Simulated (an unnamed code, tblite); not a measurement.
# NaCl with GFN2-xTB from a Python script

These are simulated results from tblite 0.8.0, not measurements. The cell was built from a prototype and was relaxed with r2SCAN in plane waves (unnamed code). It may be hypothetical. It is a single sheet, repeated along a and b, with vacuum along c. All runs are without spin polarisation.

The sheet's in-plane cell has a = 4.511 Å, b = 4.511 Å (γ = 120.0°), and its outermost atoms lie 0.00 Å apart along the normal. Na is surrounded by 3 Cl at 2.60 Å; Cl is surrounded by 3 Na at 2.60 Å.

tblite solves periodic systems at the zone centre alone, so the script builds a cluster of 3×3×1 conventional cells (18 atoms), which folds in a coarse mesh of k points.

Input script:

```python
import json
from ase import Atoms
from ase.build import make_supercell
from ase.units import Bohr, GPa, Hartree
from tblite.interface import Calculator

atoms = Atoms(['Na', 'Cl'],
              cell=[[4.510732, 0.0, 0.0], [-2.255366, 3.906409, -0.0], [0.0, -0.0, 24.6]],
              scaled_positions=[[0.333333, 0.666667, 0.333328], [0.666667, 0.333333, 0.333339]],
              pbc=True)
cluster = make_supercell(atoms, [[3, 0, 0], [0, 3, 0], [0, 0, 1]])
calc = Calculator('GFN2-xTB', cluster.numbers, cluster.positions / Bohr, lattice=cluster.cell[:] / Bohr, periodic=cluster.pbc)
calc.set('temperature', 0.02 / Hartree)
calc.set('max-iter', 150)
res = calc.singlepoint()
levels = res.get('orbital-energies') * Hartree
nv = round(res.get('orbital-occupations').sum() / 2)
cells = len(cluster) // len(atoms)
out = {'energy_per_cell': res.get('energy') * Hartree / cells, 'homo': levels[nv - 1], 'lumo': levels[nv],
       'stress': (-res.get('virial') * Hartree / cluster.get_volume() / GPa).tolist(), 'charges': res.get('charges')[:len(atoms)].tolist(), 'electrons': 2 * nv / cells}
json.dump(out, open('results.json', 'w'))
for key, value in out.items():
    print(key, value)
```

Command: `python run.py`.

The log:

```
------------------------------------------------------------
  cycle        total energy    energy error   density error
------------------------------------------------------------
      1     -43.82059578227  -4.3836054E+01   2.9251509E-01
      2     -43.90854272560  -8.7946943E-02   1.9350796E-01
      3     -44.00681949931  -9.8276774E-02   2.5028402E-01
      4     -43.71965736520   2.8716213E-01   1.0517081E+00
      5     -43.99849650880  -2.7883914E-01   2.2504004E-01
      6     -44.00692408555  -8.4275767E-03   1.0634022E-01
      7     -44.00827588091  -1.3517954E-03   6.4972421E-02
      8     -44.00905054979  -7.7466888E-04   1.6421638E-02
      9     -44.00910131556  -5.0765771E-05   4.7958399E-04
     10     -44.00910103796   2.7760840E-07   1.1160984E-03
     11     -44.00910129372  -2.5576771E-07   4.0279739E-04
     12     -44.00910133079  -3.7066620E-08   1.6221282E-06
------------------------------------------------------------

energy_per_cell -133.06096054417856
homo -11.468470534498435
lumo -8.151707324856647
stress [[-0.26242482141774276, -3.825388158773188e-06, -5.692814575375195e-10], [-3.825388158765915e-06, -0.2624295486482507, 3.103850688061537e-10], [-5.692814575375099e-10, 3.1038506880509434e-10, 0.03409219734605917]]
charges [0.7003739803413082, -0.700373821369441]
electrons 8.0
```

The cycle table is in hartree for the whole cluster, and the lines after it are in eV (the energy for one cell). The printed stress is in GPa and positive in compression, and the pressure is its mean diagonal, here averaged over the vacuum too.

GFN2-xTB gives a gap of 3.32 eV. On the same cell, plane-wave PBE (unnamed code, 6×6×1 k points and the special points) gives a gap of 5.08 eV and r2SCAN a gap of 5.92 eV; on shared hosts these took about 5.8 and 19 core-seconds on the 2-atom cell. Semilocal gaps usually lie below measured ones. xTB was fitted to molecules, so gaps, charges and pressures of solids can be far off, and the gap also depends on the size of the cluster.

xTB was fitted mostly to molecules, and a small cluster samples few k points, so gaps, pressures and kinks along a curve can be far from a solid's.
